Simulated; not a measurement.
Which starts lead to the lowest Zr4Ge3Ir cell?

These are results of DFT PBE, scalar-relativistic, plane waves, PAW, not measurements. The screen uses 420 eV, coarse Γ-centred meshes (up to 0.6 Å⁻¹ on the start cell), Gaussian smearing of 0.2 eV, tolerances of 0.08 eV/Å and 0.8 GPa and 16 steps at most, with the symmetry of each start kept. No spin polarisation. Energies are free energies per atom, good to about 0.1 eV/atom between metallic cells, end volumes are rough, and groups of ends are read at 0.1 Å.

The candidates are structure types from databases with the species swapped, cells proposed by chemical analogy and random cells on Wyckoff sites, with guessed sizes.

```
 #                     made from                                    sites  V start (Å³/atom)
 1        RbZn4As3 cell (P4/mmm)                  Zr 4i; Ge 2h, 1a; Ir 1b               18.2
 2          random sites (F-43m)             Zr 16e; Ge 4b, 4d, 4a; Ir 4c               20.7
 3          random sites (I-43m)                      Zr 8c; Ge 6b; Ir 2a               21.0
 4          random sites (Pm-3m)                  Zr 3c, 1b; Ge 3d; Ir 1a               20.0
 5         CrFe3Sb4 cell (P-3m1)              Zr 2d, 2d; Ge 1b, 2c; Ir 1a               15.1
 6          random sites (Im-3m)                      Zr 8c; Ge 6b; Ir 2a               17.6
 7      proposed by analogy (Pm)  Zr 1b, 1a, 1a, 1b; Ge 1b, 1a, 1b; Ir 1a               16.6
 8  proposed by analogy (I4/mcm)                 Zr 16k; Ge 4a, 8h; Ir 4b               16.6
 9         random sites (P6/mmm)                  Zr 3g, 1b; Ge 3f; Ir 1a               16.8
10         random sites (P6/mmm)                  Zr 3f, 1a; Ge 3g; Ir 1b               20.8
11           Sm3TmS4 cell (Pmmm)          Zr 1g, 2s, 1e; Ge 2t, 1c; Ir 1a               15.3
12        Al4Ni3Pt cell (P4/mmm)              Zr 2g, 2g; Ge 2h, 1d; Ir 1c               16.3
13  proposed by analogy (I4/mcm)                 Zr 16l; Ge 8h, 4a; Ir 4c               16.6
14  proposed by analogy (P6_322)                  Zr 2c, 6g; Ge 6g; Ir 2d               16.6
15           random sites (R-3m)                  Zr 9d, 3b; Ge 9e; Ir 3a               19.8
16         random sites (P4/mmm)                  Zr 4m; Ge 2f, 1c; Ir 1a               19.6
```

Task: Rank the ends, and say which starts fall together.

Result: The lowest end has space group Pm (No. 6) and 19.2 Å³/atom; only candidate 7 reaches it. The lowest start before relaxing, candidate 13, ends close behind. 4 other ends lie within 0.1 eV/atom of it, so the top isn't resolved yet.

```csv
#,E start (eV/atom),E end (eV/atom),end group,V end (Å³/atom),finished,same end as
7,0.43,0.00,Pm,19.2,yes,-
13,0.17,0.00,I4/mcm,18.6,yes,-
8,0.21,0.09,I4/mcm,18.4,yes,-
14,0.25,0.09,P6_322,18.8,yes,-
5,1.13,0.09,P-3m1,20.6,yes,-
15,0.46,0.21,R-3m,20.5,yes,-
11,1.09,0.21,Pmmm,20.5,yes,-
12,0.57,0.22,P4/mmm,18.6,yes,-
3,0.61,0.33,Im-3m,18.9,yes,-
6,0.36,0.33,Im-3m,18.9,yes,3
1,2.50,0.88,P4/mmm,21.1,yes,-
4,1.09,1.07,Pm-3m,21.2,yes,-
10,1.25,1.09,P6/mmm,21.5,yes,-
9,3.59,1.12,P6/mmm,21.5,yes,10
16,2.42,1.45,P4/mmm,24.7,yes,-
2,7.95,2.64,F-43m,44.4,yes,-
```

Energies count from the lowest end; groups are read at 0.1 Å. Ends are matched loosely, so a merged end can be a slightly distorted copy, and ends listed apart can be strained forms of one structure.

These runs have no spin–orbit coupling, which can matter for Ir. The runs shown took about 6.8 CPU minutes on AMD EPYC 9R45 96-Core Processor (Zen 5), a shared host. Some structure types and database cells were kept out of the candidates from the start, so a known form may be missing.
